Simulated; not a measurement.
Relaxing silicon (omega (AlB2-type))

Level of theory: DFT, LDA (PW92), plane waves (420 eV) with PAW, scalar-relativistic. (PAW data from PBE, frozen cores regenerated.)

k-point mesh 8×8×12, Fermi-Dirac smearing 0.1 eV, no spin polarisation. Cell and atoms relax.

Starting structure:

```yaml
crystal:
  lattice:
    - [4.3942991671, 0.0, 0.0]
    - [-2.1971495836, 3.8055747106, 0.0]
    - [0.0, 0.0, 2.6937053894]
  atoms:
    - { symbol: Si, position: [0.0, 0.0, 0.0] }
    - { symbol: Si, position: [0.3333333333, 0.6666666667, 0.5] }
    - { symbol: Si, position: [0.6666666667, 0.3333333333, 0.5] }
hamiltonian:
  xc: lda
  pseudopotentials:
    kind: paw
    paw:
      Si: "pseudopotentials/Si.paw"
basis:
  ecutwfc: 420
  fft_grid_basis: typed
kpoints:
  mp_grid: { grid: [8, 8, 12], shift: [0, 0, 0] }
magnetization:
  spin_polarized: false
scf:
  occupations: { method: fermi_dirac, width: 0.1 }
relax:
  max_steps: 60
  f_tol: 0.01
  cell: {}
```

Question: What cell does the relaxation end in?

Answer: P6/mmm with a = 4.418 Å, c = 2.534 Å (c/a = 0.574); 14.28 Å³ per atom against 15.02 at the start (-4.9 %).

Question: How much energy does the relaxation gain?

Answer: 29.3 meV per atom.

Path of the relaxation (the plane waves are chosen anew near the end, which can shift the energy a little):

| step | E − E(final) (meV/atom) | V (Å³/atom) | P (GPa) | max force (eV/Å) |
| --- | --- | --- | --- | --- |
| 0 | 29.28 | 15.015 | -4.94 | 0.000 |
| 1 | 11.36 | 14.293 | -0.44 | 0.000 |
| 2 | 4.67 | 13.819 | 3.51 | 0.000 |
| 3 | 1.10 | 14.126 | 0.95 | 0.000 |
| 4 | -0.03 | 14.289 | -0.03 | 0.000 |
| 5 | -0.11 | 14.278 | 0.00 | 0.000 |
| 6 | 0.00 | 14.278 | -0.02 | 0.000 |

Run time: the run behind this (3 atoms in its input) needed 8.9 s of wall time on 2 threads (processor not recorded). The program was a development build.
